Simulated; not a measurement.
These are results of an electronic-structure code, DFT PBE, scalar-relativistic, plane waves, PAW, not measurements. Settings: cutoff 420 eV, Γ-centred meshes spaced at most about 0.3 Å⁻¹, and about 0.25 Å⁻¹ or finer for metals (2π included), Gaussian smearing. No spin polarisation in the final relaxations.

Temperature and zero-point effects are left out.

Two relaxed structures of Sn₃C₂:

1.

```
CELL_PARAMETERS angstrom
3.45868 0.00000 0.00000
-1.72934 2.99531 0.00000
0.00000 0.00000 8.22909
ATOMIC_POSITIONS crystal
Sn 0.33333 0.66667 0.16852
Sn 0.00000 0.00000 0.50000
Sn 0.66667 0.33333 0.83148
C 0.66667 0.33333 0.32499
C 0.33333 0.66667 0.67501
```

2.

```
CELL_PARAMETERS angstrom
3.33415 0.00000 0.00000
0.00000 3.33415 0.00000
0.00000 0.00000 8.00380
ATOMIC_POSITIONS crystal
Sn 0.00000 0.00000 0.50000
Sn 0.00000 0.50000 0.15047
Sn 0.50000 0.00000 0.84953
C 0.00000 0.50000 0.84952
C 0.50000 0.00000 0.15048
```

Question: Which form is favoured at zero pressure, and by what margin per atom?

Answer: Cell 1 is lower, by 201 meV/atom. Cell 1 has space group P-3m1 (No. 164), 17.1 Å³/atom and no gap on its mesh; cell 2 has space group P-4m2 (No. 115), 17.8 Å³/atom and no gap. Counting C atoms around Sn (those within 1.25 times the shortest such distance or 1.15 times the sum of covalent radii, 1.27 where that leaves under three; the shortest distance is added where it exceeds 1.18 times the sum of covalent radii; a slash parts the counts of unlike sites), cell 1 has Sn 3/6 and cell 2 has Sn 4 from 3.3 Å/5. The denser one is the lower, and pressure would at first widen the difference. Even the lower one lies +1.02 eV/atom against the reference forms of the elements (uncorrected), so neither is stable at this level. In cell 1, Sn on a site of symmetry 3m is surrounded by 3 C at 2.38 Å; around Sn on a site of symmetry -3m lie 6 C at 2.46 Å; C is surrounded by 6 Sn at 2.38–2.46 Å. In cell 2, Sn on a site of symmetry -4m2 has 4 C at 3.26 Å and 8 Sn at 3.26–3.33 Å; around Sn on a site of symmetry 2mm lie 5 C at 2.36–2.41 Å and 10 Sn at 3.26–3.37 Å; around C lie 5 Sn at 2.36–2.41 Å and 2 Sn at 3.26 Å. Both come from invented guesses. A third cell relaxed alike, in P6/mmm, lies 257 meV/atom below the lower of the two.

Cells relaxed within their symmetry can be saddle points.

Run times: 3 of the runs behind this (PBE cell relaxation; inputs of 5 atoms) took 2.4 to 4.9 min of wall time each, on one thread of AMD EPYC (Zen 3). Launch command: `dft run input.yaml --threads 1 --pin off --max-ram 2560MiB --backend cpu --events-out ev --progress --plain --runs-dir out`. The hosts were shared with other jobs. The program was a development build.
